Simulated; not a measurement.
The calculation used DFT PBE, scalar-relativistic, plane waves, PAW. Settings: cutoff 420 eV, Γ-centred meshes spaced at most about 0.3 Å⁻¹, and about 0.25 Å⁻¹ or finer for metals (2π included), Gaussian smearing. No spin polarisation in the final relaxations.

Temperature and zero-point effects are left out.

Two forms of LiGeN were relaxed alike.

A.

```
CELL_PARAMETERS angstrom
3.08620 0.00000 0.00000
0.00000 3.08620 0.00000
0.00000 0.00000 3.92528
ATOMIC_POSITIONS crystal
Li 0.00000 0.00000 0.00000
Ge 0.50000 0.50000 0.50000
N 0.00000 0.00000 0.50000
```

B.

```
CELL_PARAMETERS angstrom
3.55304 0.00000 0.00000
-1.77652 3.07703 0.00000
0.00000 0.00000 3.65926
ATOMIC_POSITIONS crystal
Li 0.66667 0.33333 0.00000
Ge 0.33333 0.66667 0.50000
N 0.00000 0.00000 0.50000
```

Task: Which is lower in energy, and by how much?

Result: A is lower, by 127 meV/atom. A has space group P4/mmm (No. 123), 12.5 Å³/atom and no gap on its mesh; B has space group P-6m2 (No. 187), 13.3 Å³/atom and no gap. The shortest distance is 1.96 Å (Li–N) in A and 2.05 Å (Ge–N) in B. The denser one is the lower, and pressure would at first widen the difference. Even the lower one lies +0.18 eV/atom against the reference forms of the elements (uncorrected), so neither is stable at this level. In A, Li has 2 N at 1.96 Å; Ge is surrounded by 4 N at 2.18 Å; N is surrounded by 2 Li at 1.96 Å and 4 Ge at 2.18 Å. In B, Li is surrounded by 6 Ge at 2.75 Å and 6 N at 2.75 Å; around Ge lie 3 N at 2.05 Å and 6 Li at 2.75 Å; N has 3 Ge at 2.05 Å and 6 Li at 2.75 Å. Both come from invented guesses. A third cell relaxed alike, in P3m1, lies 0.48 eV/atom below the lower of the two; the P-6m2 cell fell into it when its atoms were moved at random.

Cells relaxed within their symmetry can be saddle points; a later kick test found a lower structure for LiGeN P-6m2.

Cost: 3 of the runs behind this (PBE cell relaxation; inputs of 3 atoms) took 25 to 54 s of wall time each, on one thread of Arm Neoverse V1. Launch command: `dft run input.yaml --threads 1 --pin off --max-ram 2560MiB --backend cpu --events-out ev --progress --plain --runs-dir out`. The hosts were shared with other jobs. The program was a development build.
